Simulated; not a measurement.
The calculation used DFT PBE, scalar-relativistic, plane waves, PAW. Cutoff 420 eV, Γ-centred meshes of about 0.25 Å⁻¹ or finer for metals and 0.3 Å⁻¹ for insulators (2π included), Gaussian smearing. No spin polarisation.

Relaxed structures of ScAl2As3, with energies over the first row. Coordination counts As atoms around Al and Sc (those within 1.25 times the shortest such distance or 1.15 times the sum of covalent radii; a plus sign parts nearer from farther groups).

```
#    form                    sites  V (Å³/atom)  coordination  ΔE (meV/atom)
1  Cmc2_1  Sc 4a; Al 8b; As 8b, 4a         25.1    Sc 4, Al 4              0
2    Imm2  Sc 2a; Al 4d; As 4d, 2b         25.2    Sc 4, Al 4             14
3    Immm  Sc 2a; Al 4i; As 4j, 2d         19.5    Sc 6, Al 6             66
```

A further structure, relaxed alike:

```cif
data_structure
_symmetry_space_group_name_H-M 'P3m1'
_symmetry_Int_Tables_number 156
_cell_length_a 3.9952
_cell_length_b 3.9952
_cell_length_c 10.1022
_cell_angle_alpha 90.000
_cell_angle_beta 90.000
_cell_angle_gamma 120.000
_cell_volume 139.64
loop_
_atom_site_label
_atom_site_type_symbol
_atom_site_symmetry_multiplicity
_atom_site_Wyckoff_symbol
_atom_site_fract_x
_atom_site_fract_y
_atom_site_fract_z
_atom_site_occupancy
Sc1 Sc 1 a 0.00000 0.00000 0.05988 1
Al1 Al 1 a 0.00000 0.00000 0.75228 1
Al2 Al 1 b 0.33333 0.66667 0.42377 1
As1 As 1 c 0.66667 0.33333 0.85925 1
As2 As 1 a 0.00000 0.00000 0.51071 1
As3 As 1 b 0.33333 0.66667 0.18411 1
```

Problem. Where does it fall in the ranking, and at what energy?

Solution. It is the lowest, 32 meV/atom below row 1, with space group P3m1 (No. 156) and 23.3 Å³/atom. Counting As atoms around Al and Sc, this cell has Sc 3+3, Al 4 and row 1 has Sc 4, Al 4. Sc is surrounded by 3 As at 2.63 Å, 3 As at 3.07 Å and 1 Al at 3.11 Å; Al on its first site is surrounded by 4 As at 2.44–2.55 Å and 1 Sc at 3.11 Å; around Al on its second site lie 4 As at 2.42–2.47 Å; around As on its first site lie 3 Al at 2.55 Å and 3 Sc at 3.07 Å; 2 more sites not described.

Trial moments fell under 0.15 μB along the way in Immm; another start might hold them. With atoms moved at random, row 1, row 2 and the further cell came back. Row 3 had no clear such test and can be a saddle point. Some types were kept out of the candidates beforehand, so the set may lack a known form.

Wall-clock times, where recorded: PBE single point (6 atoms), 19 s on one thread; PBE cell relaxation (4 runs, 6 to 12 atoms), 74 to 95 s each on one thread; PBE phonon run, 11 min on 3 threads. They ran on Intel Xeon 6975P-C (Granite Rapids). Launch command of the longest: `dft run input.yaml --threads 3 --pin off --max-ram 7680MiB --backend cpu --events-out ev --progress --plain --runs-dir out`. Each time covers all that its run computed. The hosts were shared, and the program was a development build.
